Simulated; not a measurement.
Theory: DFT PBE, scalar-relativistic, plane waves, PAW. Settings: cutoff 420 eV, Γ-centred meshes spaced at most about 0.3 Å⁻¹, and about 0.25 Å⁻¹ or finer for metals (2π included), Gaussian smearing. No spin polarisation.

Formation energies are uncorrected and refer to the elements' standard structures at the same level (O₂ as a molecule).

All energies are static (0 K, no zero-point motion). Larger cells and other orderings weren't all tried, so the list isn't exhaustive. These runs have no spin–orbit coupling, which can matter for Bi and Hf.

A search for Hf2Bi2O gave 5 distinct relaxed structures. Coordination counts Bi or Hf atoms around O (for each partner element, those within 1.25 times its shortest distance or 1.15 times the sum of covalent radii, where it is the nearest in units of that sum or under 1.3; the shortest distance is added where it exceeds 1.18 times the sum of covalent radii). Cells relaxed within their symmetry can be saddle points.

Question: Which structure of Hf2Bi2O came out lowest?

Answer: The one with space group P-3m1 (No. 164), reached from: YAl2Si2 type (P-3m1). It has a = 3.478 Å, c = 10.837 Å, 22.7 Å³/atom, no gap on the mesh. Around Hf lie 3 O at 2.31 Å, 3 Hf at 3.03 Å, 3 Bi at 3.11 Å and 6 Hf at 3.48 Å; Bi is surrounded by 3 Hf at 3.11 Å and 6 Bi at 3.48 Å; O has 6 Hf at 2.31 Å. Its energy over the elements is −0.87 eV/atom. A negative formation energy is needed for stability but isn't enough: competing phases decide. An observed structure of this formula, if there is one, may be missing.

```xyz
5
Lattice="3.4782 0.0000 0.0000 -1.7391 3.0122 0.0000 0.0000 0.0000 10.8368" Properties=species:S:1:pos:R:3 pbc="T T T"
Hf    0.0000    2.0081    9.7011
Hf    1.7391    1.0041    1.1356
Bi    0.0000    2.0081    3.5155
Bi    1.7391    1.0041    7.3212
O     0.0000    0.0000    0.0000
```

Question: How much higher is the I4/mmm structure with 25.8 Å³/atom and coordination O 2 (reached from: SmSi2Pd2 type (I4/mmm))?

Answer: 1.21 eV/atom. It has no gap on its mesh.

Question: How much higher is the P-6m2 structure with 25.5 Å³/atom and coordination O 2 from 2.7 Å (reached from: La2Cu2I type (P-6m2))?

Answer: 1.40 eV/atom. It has no gap on its mesh.

Some types were kept out of the candidates beforehand, so the set may lack a known form.
